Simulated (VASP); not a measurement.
Crystal: GeH.

```
Ge H
1.0
     3.97000    0.00000    0.00000
    -1.98500    3.43812    0.00000
     0.00000    0.00000    5.54000
Ge H
2 2
Direct
  0.33333 0.66667 0.56679
  0.66667 0.33333 0.43321
  0.33333 0.66667 0.84838
  0.66667 0.33333 0.15162
```

Measurements of this composition are mostly on another form, of space group No. 186.

```yaml
Program: VASP 6.6.1
Task: relaxation of cell and atoms
Functional: rev-vdW-DF2
Potentials_or_basis: VASP PAW PBE potentials, release 64 (Ge_d, H)
Cutoff: 600 eV
k_mesh: 9 × 9 × 6
Occupations: gaussian, width 0.05 eV
Spin: no spin polarisation
```

At the start: pressure 1.3 GPa; volume 18.90 Å³/atom.

Problem. How do energy, volume and symmetry change on relaxing?

Solution. Over 24 steps the energy falls by 9.5 meV/atom and the volume is 17.99 Å³/atom (-4.9 %); space group P-3m1 (No. 164, to 0.05 Å).

The path:
```csv
step,energy change (eV),largest force (eV/Å),pressure (GPa),volume (Å³)
1,0.0000,0.3036,1.30,75.62
2,-0.0138,0.4099,0.54,77.30
3,-0.0158,0.2164,0.68,76.85
4,-0.0208,0.0335,-0.30,78.17
5,-0.0209,0.0332,-0.24,78.03
6,-0.0221,0.0292,-0.18,77.98
7,-0.0228,0.0775,-0.15,77.91
8,-0.0234,0.0861,-0.17,77.65
9,-0.0234,0.0978,-0.12,77.62
10,-0.0239,0.0979,-0.12,77.41
11,-0.0248,0.0985,-0.01,76.97
12,-0.0261,0.0979,0.29,76.07
13,-0.0258,0.1750,0.87,74.30
14,-0.0264,0.1294,0.64,75.21
15,-0.0267,0.1276,0.55,75.12
16,-0.0272,0.1244,0.56,74.99
17,-0.0282,0.1184,0.54,74.72
18,-0.0301,0.1076,0.51,74.19
19,-0.0332,0.0906,0.47,73.13
20,-0.0364,0.0753,0.60,70.99
21,-0.0378,0.0662,0.18,71.59
22,-0.0380,0.0660,-0.04,71.91
23,-0.0381,0.0276,-0.02,71.96
24,-0.0381,0.0138,-0.01,71.94
```

Final structure:
```yaml
crystal:
  lattice:
    - [4.05546, 0.00000, 0.00000]
    - [-2.02773, 3.51214, 0.00000]
    - [0.00000, 0.00000, 5.05087]
  atoms:
    - { symbol: Ge, position: [0.33333, 0.66667, 0.57177] }
    - { symbol: Ge, position: [0.66667, 0.33333, 0.42823] }
    - { symbol: H, position: [0.33333, 0.66667, 0.87881] }
    - { symbol: H, position: [0.66667, 0.33333, 0.12119] }
```

Caveat: the PAW data sets were made with another functional, which shifts forces and pressure a little.

The rev-vdW-DF2 cell relaxation behind this (4 atoms in its input) took 33 min (wall time) on one MPI rank of Intel Xeon Platinum 8488C (Sapphire Rapids). Launch command: `mpirun -np 1 vasp_std > vasp.out`. The host was shared with other jobs, which can slow a run.
